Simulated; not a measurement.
Computed with DFT PBE, scalar-relativistic, plane waves, PAW. All cells share a 420 eV cutoff and Γ-centred k meshes spaced about 0.3 Å⁻¹ or finer (0.25 for metals, 2π included). No spin polarisation.

Temperature and zero-point effects are left out.

Two forms of AlC were relaxed alike.

1.

```
Al C
1.0
     2.56401    0.00000    0.00000
    -1.28200    2.22050    0.00000
     0.00000    0.00000   10.87068
Al C
2 2
Direct
  0.33333 0.66667 0.38576
  0.66667 0.33333 0.61424
  0.33333 0.66667 0.00000
  0.66667 0.33333 0.00000
```

2.

```
Al C
1.0
     3.10675    0.00000    0.00000
    -1.55337    2.69052    0.00000
     0.00000    0.00000    5.81771
Al C
2 2
Direct
  0.66667 0.33333 0.70443
  0.33333 0.66667 0.29557
  0.00000 0.00000 0.11550
  0.00000 0.00000 0.88450
```

Question: Which would you expect to be lower, and how large is the difference?

Answer: Cell 1 is lower, by 74 meV/atom. Cell 1 has space group P-3m1 (No. 164), 15.5 Å³/atom and no gap on its mesh; cell 2 has space group P-3m1 (No. 164), 12.2 Å³/atom and no gap. Counting C atoms around Al (those within 1.25 times the shortest such distance or 1.15 times the sum of covalent radii, 1.27 where that leaves under three; a plus sign parts nearer from farther groups; the shortest distance is added where it exceeds 1.18 times the sum of covalent radii), cell 1 has Al 4+9 from 4.2 Å and cell 2 has Al 3. Cell 1 holds C–C nets (shortest 1.48 Å); cell 2 holds C–C pairs (shortest 1.34 Å). Even the lower one lies +0.28 eV/atom against the reference forms of the elements (uncorrected), so neither is stable at this level. Both come from trial cells of a structure search, whose lowest cell (P1, 16.8 Å³/atom) lies 86 meV/atom below the lower of the two.

No dispersion correction is applied, so the spacing and binding between layers, chains or molecules are poorly described (P-3m1 at 15.5 Å³/atom), and this can change margins and order among such cells. Trial moments fell under 0.15 μB along the way in P-3m1; another start might hold them. Cell 1 has imaginary phonons (to 60i cm⁻¹), so it is a saddle point at this level. A kick in its own cell came back all the same. With atoms moved at random, cell 2 came back. Some structure types and database cells were kept out of the candidates from the start, so a known form may be missing.

Wall time of the runs, where recorded: PBE single point (4 runs, 4 atoms), 4 to 4.3 s each on one thread; PBE cell relaxation (3 runs, 4 to 12 atoms), 14 s to 4.3 min each on 1 to 4 threads; PBE phonon run, 2.3 min on 3 threads. They ran on Arm Neoverse V1. Launch command of the longest: `dft run input.yaml --threads 4 --pin off --max-ram 10240MiB --backend cpu --events-out ev --progress --plain --runs-dir out`. Each time covers all that its run computed. The hosts were shared, so the times are rough. The program was a development build.
